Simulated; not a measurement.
The system is CuO.

```
Cu O
1.0
     3.17550    0.00000    0.00000
     0.00000    3.17550    0.00000
     0.00000    0.00000    4.64953
Cu O
2 2
Direct
  0.00000 0.00000 0.00000
  0.50000 0.50000 0.00000
  0.50000 0.00000 0.26700
  0.00000 0.50000 0.73300
```

The cell was built by a generator and needn't be a form met in nature.

- Program: an electronic-structure code
- Task: single point
- Functional: PBE
- Potentials or basis: built-in PAW
- Cutoff: 420 eV (not typed: the program's choice for these potentials)
- k mesh: 8 × 8 × 6
- Occupations: fermi-dirac, width 0.05 eV
- Spin: no spin polarisation

On this cell: pressure 16.8 GPa; largest force 0.903 eV/Å; band gap on the k mesh none (metal or under the smearing width).

The same run follows on a disturbed copy (atoms moved at random, drawn with an rms of 0.05 Å):

```
Cu O
1.0
     3.17550    0.00000    0.00000
     0.00000    3.17550    0.00000
     0.00000    0.00000    4.64953
Cu O
2 2
Direct
  0.99804 0.00095 0.99545
  0.49965 0.50733 0.00178
  0.50550 0.99608 0.26765
  0.99782 0.50034 0.72497
```

Problem. What changes?

Solution. The energy (extrapolated to zero smearing) moves by +11.2 meV/atom; pressure 15.2 GPa; largest force 1.199 eV/Å; band gap on the k mesh none (metal or under the smearing width).

Forces on the atoms (eV/Å):
```
Cu   0.101  0.189 -0.254
Cu  -0.049 -0.324  0.084
O   -0.059  0.108 -1.029
O    0.007  0.027  1.199
```

Stress tensor (GPa, compression positive):
```
 28.06   0.03  -0.24
  0.03  27.75   0.31
 -0.24   0.31 -10.19
```

Caveats: the run has no spin polarisation; semilocal functionals often make such compounds metallic where correlation or magnetic order opens a gap, which also shifts bond lengths; so large a pressure means that the cell lies far from this level's equilibrium, or that cutoff or potentials fall short (some runs).

Of two timed runs behind this (PBE single point; inputs of 4 atoms), the shorter took 1.3 s of wall time and the longer 4.9 s, on 2 threads of AMD EPYC 9R45 (Zen 5). Launch command: `dft run input.yaml --threads 2 --pin off --max-ram 5120MiB --backend cpu --events-out ev --progress --plain --runs-dir out`. The hosts were shared, so the times are rough. The program was a development build.
